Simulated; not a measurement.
SrHfN2, ordered on the rocksalt lattice (R-3m) with 4 atoms a cell, relaxed with r2SCAN. The symmetry is R-3m (No. 166, trigonal); a = 3.341 Å, c = 17.711 Å in the conventional setting, 14.27 Å³ an atom. Sr is surrounded by 6 N at 2.63 Å; Hf is surrounded by 6 N at 2.26 Å; N is surrounded by 3 Hf at 2.26 Å and 3 Sr at 2.63 Å.

The axes x, y and z are those of this cell:
```
Sr Hf N
1.0
     1.67060    0.96452    5.90375
    -1.67060    0.96452    5.90375
     0.00000   -1.92904    5.90375
Sr Hf N
1 1 2
Direct
  0.00000 0.00000 0.00000
  0.50000 0.50000 0.50000
  0.23280 0.23280 0.23280
  0.76720 0.76720 0.76720
```

Unstrained: With r2SCAN the valence top lies at Γ and the conduction bottom at F, 0.632 eV higher; the smallest vertical gap, at F, is 1.232 eV. HSE06 gives an indirect gap of 1.187 eV, from Γ to F; the least direct gap is 1.850 eV at F. Meshes: r2SCAN 8×8×8, HSE06 6×6×6. Strains are changes of length per length. After each strain the atoms were relaxed again with r2SCAN in this cell and within any symmetry left, so distortions that break it or need a larger cell weren't tested; points keep the names that they have in the unstrained zone. Note: simulated data, non-magnetic, for a generated structure that need not be the stable one.

Q: Apply isotropic +2.0 % on every length. How far does the gap move, against the unstrained cell?

A: r2SCAN: the gap goes from 0.632 to 0.722 eV (+0.090 eV); with r2SCAN the top three valence levels at Γ, grouped 2+1 from the top over 198 meV, become 2+1 over 220 meV. HSE06: the gap goes from 1.187 to 1.275 eV (+0.088 eV). The r2SCAN energy rises by 25.2 meV an atom.

Q: Apply uniaxial +3.0 % along z, other directions held. How far does the gap move, against the unstrained cell?

A: r2SCAN: the gap goes from 0.632 to 0.580 eV (-0.052 eV); with r2SCAN the top three valence levels at Γ, grouped 2+1 from the top over 198 meV, become 2+1 over 348 meV. HSE06: the gap goes from 1.187 to 1.135 eV (-0.052 eV). The r2SCAN energy rises by 14.3 meV an atom.

Q: Apply uniaxial +4.0 % along x, other directions held. How far does the gap move, against the unstrained cell?

A: r2SCAN: the gap goes from 0.632 to 0.553 eV (-0.079 eV); the F points, equivalent before, split by 157 meV, and the conduction bottom lies at those like (1/2, 1/2, 0); with r2SCAN the top three valence levels at Γ, grouped 2+1 from the top over 198 meV, become 1+1+1 over 213 meV. HSE06: the gap goes from 1.187 to 1.111 eV (-0.076 eV); the F points, equivalent before, split by 162 meV, and the conduction bottom lies at those like (1/2, 1/2, 0). The r2SCAN energy rises by 22.3 meV an atom.

Q: Estimate what isotropic -1.0 % on every length does to the gap.

A: r2SCAN: the gap goes from 0.632 to 0.579 eV (-0.054 eV); with r2SCAN the top three valence levels at Γ, grouped 2+1 from the top over 198 meV, become 2+1 over 185 meV. HSE06: the gap goes from 1.187 to 1.134 eV (-0.053 eV). The r2SCAN energy rises by 6.9 meV an atom.

Spin-orbit coupling is left out.

The splittings at Γ are without spin-orbit coupling, which regroups them where it is of like size.

Wall times with 4 atoms in the input: r2SCAN single point (5 runs), 5.8 to 15 s each; HSE06 single point (5 runs), 2.1 to 2.9 min each. They ran on 4 threads of Arm Neoverse V1. Launch command: `dft run input.yaml --threads 4 --pin off --max-ram 4608MiB --backend cpu --events-out ev --progress --plain --runs-dir out`. Each time covers all that its run computed. The hosts were shared with other jobs. The program was a development build.
